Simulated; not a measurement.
# Which of these structures of GaP lies lowest?

These are results of an electronic-structure code, DFT, PBE, all-electron LAPW, scalar-relativistic, not measurements.

Each cell is taken as listed (from a database or a relaxation; residual pressures are under 0.6 GPa and forces under 0.08 eV/Å), on meshes of about 0.2 Å⁻¹ spacing; energies are extrapolated to zero smearing, with no zero-point or thermal terms. Other structures, the observed one among them, may be missing from this set and lie lower. No run is spin-polarised.

Problem. Order the structures by energy per atom, lowest first, and give the differences.
A.
```cif
data_structure
_symmetry_space_group_name_H-M 'P6_3mc'
_symmetry_Int_Tables_number 186
_cell_length_a 3.8815
_cell_length_b 3.8815
_cell_length_c 6.3955
_cell_angle_alpha 90.000
_cell_angle_beta 90.000
_cell_angle_gamma 120.000
_cell_volume 83.45
loop_
_atom_site_label
_atom_site_type_symbol
_atom_site_symmetry_multiplicity
_atom_site_Wyckoff_symbol
_atom_site_fract_x
_atom_site_fract_y
_atom_site_fract_z
_atom_site_occupancy
Ga1 Ga 2 b 0.33333 0.66667 0.00096 1
P1 P 2 b 0.33333 0.66667 0.37504 1
```
(wurtzite type, relaxed by us; 10×10×6 mesh on the primitive cell, smearing 0.08 eV, P = 0.0 GPa)
B.
```
Ga P
1.0
     0.00000    2.58047    2.58047
     2.58047    0.00000    2.58047
     2.58047    2.58047    0.00000
Ga P
1 1
Direct
  0.00000 0.00000 0.00000
  0.50000 0.50000 0.50000
```
(rocksalt type, relaxed by us; 12×12×12 mesh on the primitive cell, smearing 0.05 eV, P = 0.0 GPa)
C.
```cif
data_structure
_symmetry_space_group_name_H-M 'F-43m'
_symmetry_Int_Tables_number 216
_cell_length_a 5.5060
_cell_length_b 5.5060
_cell_length_c 5.5060
_cell_angle_alpha 90.000
_cell_angle_beta 90.000
_cell_angle_gamma 90.000
_cell_volume 166.92
loop_
_atom_site_label
_atom_site_type_symbol
_atom_site_symmetry_multiplicity
_atom_site_Wyckoff_symbol
_atom_site_fract_x
_atom_site_fract_y
_atom_site_fract_z
_atom_site_occupancy
Ga1 Ga 4 a 0.00000 0.00000 0.00000 1
P1 P 4 d 0.25000 0.25000 0.75000 1
```
(zincblende type, relaxed by us; 13×13×13 mesh on the primitive cell, smearing 0.03 eV, P = 0.0 GPa)

Solution. C (0 meV/atom), A (9 meV/atom), B (412 meV/atom).

Timing: 3 timed runs behind this (inputs of 2 to 4 atoms) took 5 s to 1.9 min of wall time each, on one thread (processor not recorded). The program was a development build.
